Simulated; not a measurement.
## RaAlSiH (space group P3m1, from a cell of BaAlSiH)

Level of theory: DFT, PBE, scalar-relativistic, no spin polarisation; plane waves to 600 eV with PAW datasets, 6×6×4 k-mesh, Gaussian smearing of 0.05 eV; PAW files: the program's generated set soft_2.

```yaml
crystal:
  lattice:
    - [4.37796, 0.00000, 0.00000]
    - [-2.18898, 3.79143, 0.00000]
    - [0.00000, 0.00000, 5.43023]
  atoms:
    - { symbol: Al, position: [0.66667, 0.33333, 0.46329] }
    - { symbol: Ra, position: [0.00000, 0.00000, 0.99680] }
    - { symbol: H, position: [0.66667, 0.33333, 0.14400] }
    - { symbol: Si, position: [0.33333, 0.66667, 0.53881] }
```

This is a trial structure made by placing the elements on a prototype's sites, so it needn't be the stable form.

Cell and atoms are those of this level's equilibrium.

The cell has space group P3m1 (read at 0.01 Å). In it the stress is -0.01, -0.01, 0.01, 0.00, 0.00, 0.00 GPa and the largest force component 0.007 eV/Å. Each change below starts from this cell, without further relaxation. Stress is in GPa, positive in compression, in the order xx, yy, zz, yz, xz, xy; energies are counted from the cell above.

Question: What happens when atom 1 (Al) is moved by 0.02 Å along x?

Answer: The energy changes by 1.5 meV per cell, and the force on it along the shift is -0.148 eV/Å (−F/u = 7.40 eV/Å²). Stress: 0.01, 0.00, 0.01, 0.00, 0.02, 0.03.
```tsv
atom	Fx (eV/Å)	Fy	Fz
Al1	-0.148	-0.002	-0.003
Ra2	0.021	0.000	-0.003
H3	0.005	0.000	0.007
Si4	0.122	0.002	-0.001
```

Question: What happens when atom 3 (H) is moved by 0.08 Å along y?

Answer: The energy changes by 8.6 meV per cell, and the force on it along the shift is -0.220 eV/Å (−F/u = 2.75 eV/Å²). Stress: -0.09, 0.13, 0.00, 0.03, 0.00, 0.00.
```
atom  Fx (eV/Å)      Fy      Fz
 Al1      0.000   0.021  -0.010
 Ra2      0.000   0.145  -0.010
  H3      0.000  -0.220   0.022
 Si4      0.000   0.054  -0.002
```

Question: What stress follows from an engineering strain of 2 % in xx, atoms carried along?

Answer: -2.21, -0.38, -0.41, -0.33, 0.00, 0.00 GPa; the energy changes by 12.8 meV per cell.
```tsv
atom	Fx (eV/Å)	Fy	Fz
Al1	0.000	0.005	-0.002
Ra2	0.000	0.057	-0.004
H3	0.000	-0.011	0.003
Si4	0.000	-0.050	0.003
```
The change of the stress over the strain gives a clamped-atom stiffness of about 110 GPa for this component, a secant value that lies under the elastic constant in tension and over it in compression, by several per cent for each per cent of strain.
In a harmonic crystal the energy would rise by V(½Cε² − σ₀ε), with σ₀ the stress of the unstrained cell, = 12.5 meV, which matches.

Question: What stress follows from an engineering strain of -2 % in xy, atoms carried along?

Answer: 0.03, 0.02, 0.02, 0.01, 0.36, 0.98 GPa; the energy changes by 5.5 meV per cell.
| atom | Fx (eV/Å) | Fy | Fz |
| --- | --- | --- | --- |
| Al1 | -0.014 | -0.004 | -0.003 |
| Ra2 | -0.060 | -0.001 | -0.004 |
| H3 | 0.014 | 0.001 | 0.008 |
| Si4 | 0.060 | 0.004 | -0.001 |
The change of the stress over the strain gives a clamped-atom stiffness of about 49 GPa for this component.
In a harmonic crystal the energy would rise by V(½Cε² − σ₀ε), with σ₀ the stress of the unstrained cell, = 5.5 meV, which matches.

Question: All atoms and the cell are disturbed at random:
```xyz
4
Lattice="4.3455 0.0070 -0.0152 -2.1667 3.8249 0.0900 -0.0188 0.1181 5.4054" Properties=species:S:1:pos:R:3 pbc="T T T"
Al    2.0156    1.2764    2.6037
Ra    0.0274   -0.0199   -0.0992
H     2.1602    1.2741    0.8586
Si    0.1287    2.7158    2.9094
```
Give the energy change, the stress and the forces.

Answer: 382.6 meV per cell; stress 1.16, 2.34, 0.30, -1.35, 0.07, -1.01 GPa.
| atom | Fx (eV/Å) | Fy | Fz |
| --- | --- | --- | --- |
| Al1 | 1.500 | 0.749 | -0.689 |
| Ra2 | -0.130 | -0.024 | 0.435 |
| H3 | 0.079 | 0.116 | -0.018 |
| Si4 | -1.450 | -0.841 | 0.272 |

Question: All atoms and the cell are disturbed at random:
```
CELL_PARAMETERS angstrom
4.32016 -0.07047 -0.03099
-2.22111 3.83371 0.02745
-0.03844 0.01712 5.46639
ATOMIC_POSITIONS crystal
Al 0.67666 0.36648 0.47343
Ra 0.95599 0.99294 0.98695
H 0.71026 0.33397 0.13704
Si 0.32375 0.63995 0.54548
```
Give the energy change, the stress and the forces.

Answer: 374.7 meV per cell; stress 3.47, 1.06, -0.47, 0.69, 1.10, 0.36 GPa.
```tsv
atom	Fx (eV/Å)	Fy	Fz
Al1	0.220	-1.366	-0.815
Ra2	0.827	-0.069	0.293
H3	-0.833	0.168	0.585
Si4	-0.214	1.267	-0.062
```

For elements this heavy, spin–orbit coupling would shift levels and gaps; it isn't included here.

Timing: 7 timed runs behind this (PBE single point; inputs of 4 atoms) needed 5.2 to 41 s of wall time each (median 8.3 s), on 2 threads of Arm Neoverse V2. Launch command: `dft run input.yaml --threads 2 --pin off --max-ram 3072MiB --backend cpu --events-out ev --progress --plain --runs-dir out`. The hosts were shared with other jobs. The program was a development build.
